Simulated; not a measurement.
**Nb₃H: competing structures**

Level of theory: DFT PBE, scalar-relativistic, plane waves, PAW. Settings: cutoff 420 eV, Γ-centred meshes spaced at most about 0.3 Å⁻¹, and about 0.25 Å⁻¹ or finer for metals (2π included), Gaussian smearing. No spin polarisation.

Energies over the elements count from the elements' standard structures at the same level (H₂ as a molecule), with no fitted energy shifts.

All energies are static (0 K, no zero-point motion). The comparison covers the computed candidates alone. The k mesh leaves some 4 meV/atom of noise in the energy of each metallic cell. With hydrogen, zero-point motion can shift formation energies by some tens of meV/atom.

Invented guesses were relaxed alike, and ends that match in structure were merged. ΔE counts from the first row. Coordination counts Nb atoms around H (those within 1.25 times the shortest such distance or 1.15 times the sum of covalent radii; a plus sign parts nearer from farther groups; the shortest distance is added where it is long for a bond). The ends were matched against large subsets of the Crystallography Open Database and the Materials Project, so a missing match doesn't prove that a structure is unreported.

```csv
#,reached from,type and space group,atoms,Å³/atom,coordination,ΔE (meV/atom),gap on mesh (eV),in databases
1,"a relaxed cell, shaken at random and relaxed again",C2/c (No. 15),8,14.3,H 4,0,0.00,no match
2,"a relaxed cell, shaken at random and relaxed again",P-1 (No. 2),8,14.3,H 4,4,0.00,no match
3,A15 type (Pm-3n),"A15, Pm-3n (No. 223)",8,15.6,H 12 from 2.8 Å,858,0.00,no match
4,BiF3 (D0_3) type (Fm-3m),"BiF3 (D0_3), Fm-3m (No. 225)",4,15.8,H 8+6,931,0.00,no match
5,LaPm3 type (I4/mmm),"TiAl3 (D0_22), I4/mmm (No. 139)",4,15.7,H 12,942,0.00,no match
```

The first two are tied within the noise. The first: Space group C2/c (No. 15), monoclinic, a = 8.270 Å, b = 4.746 Å, c = 5.846 Å, β = 90.2°. Nb on a site of symmetry 1 is surrounded by 1 H at 1.91 Å, 8 Nb at 2.88–3.01 Å, 2 H at 3.01–3.02 Å and 6 Nb at 3.27–3.43 Å; around Nb on a site of symmetry -1 lie 2 H at 1.91 Å, 8 Nb at 2.88–2.96 Å and 6 Nb at 3.34–3.42 Å; around H lie 4 Nb at 1.91 Å. Its energy over the elements is −0.11 eV/atom. A negative formation energy is needed for stability but isn't enough: competing phases decide. An observed structure of this formula, if there is one, may be missing.

```
CELL_PARAMETERS angstrom
4.13498 -2.37281 0.00000
4.13498 2.37281 0.00000
-0.01743 0.00000 5.84570
ATOMIC_POSITIONS crystal
Nb 0.31981 0.33646 0.33454
Nb 0.00000 0.00000 0.50000
Nb 0.66354 0.68019 0.16546
Nb 0.68019 0.66354 0.66546
Nb 0.33646 0.31981 0.83454
Nb 0.00000 0.00000 0.00000
H 0.73924 0.26076 0.25000
H 0.26076 0.73924 0.75000
```

The second: Space group P-1 (No. 2), triclinic, a = 4.769 Å, b = 5.567 Å, c = 5.577 Å, α = 63.5°, β = 64.7°, γ = 64.8°. Around Nb on a site of symmetry -1 lie 8 Nb at 2.88–2.93 Å, 4 H at 2.97–3.06 Å and 6 Nb at 3.33–3.42 Å; around Nb on a second site of symmetry -1 lie 2 H at 1.93 Å, 8 Nb at 2.84–2.95 Å and 6 Nb at 3.32–3.41 Å; around Nb on a site of symmetry 1 lie 2 H at 1.92–1.93 Å, 8 Nb at 2.83–3.08 Å, 1 H at 3.01 Å and 6 Nb at 3.27–3.47 Å; around H lie 4 Nb at 1.92–1.93 Å, 1 H at 2.32 Å and 4 Nb at 2.97–3.06 Å; 1 more site not described. Counting Nb atoms around H, the first and the second both have H 4. Shaken at random and relaxed again, row 5 falls into row 2, 0.94 eV/atom lower, so it is a saddle point or a shallow minimum. Cells without such a test can be saddle points.

```
CELL_PARAMETERS angstrom
4.76917 0.00000 0.00000
2.37127 5.03686 0.00000
2.38321 1.62704 4.77285
ATOMIC_POSITIONS crystal
Nb 0.00000 0.50000 0.00000
Nb 0.00000 0.00000 0.50000
Nb 0.64858 0.99967 0.17575
Nb 0.65537 0.50886 0.66746
Nb 0.35142 0.00033 0.82425
Nb 0.34463 0.49114 0.33254
H 0.08127 0.87159 0.20150
H 0.91873 0.12842 0.79850
```
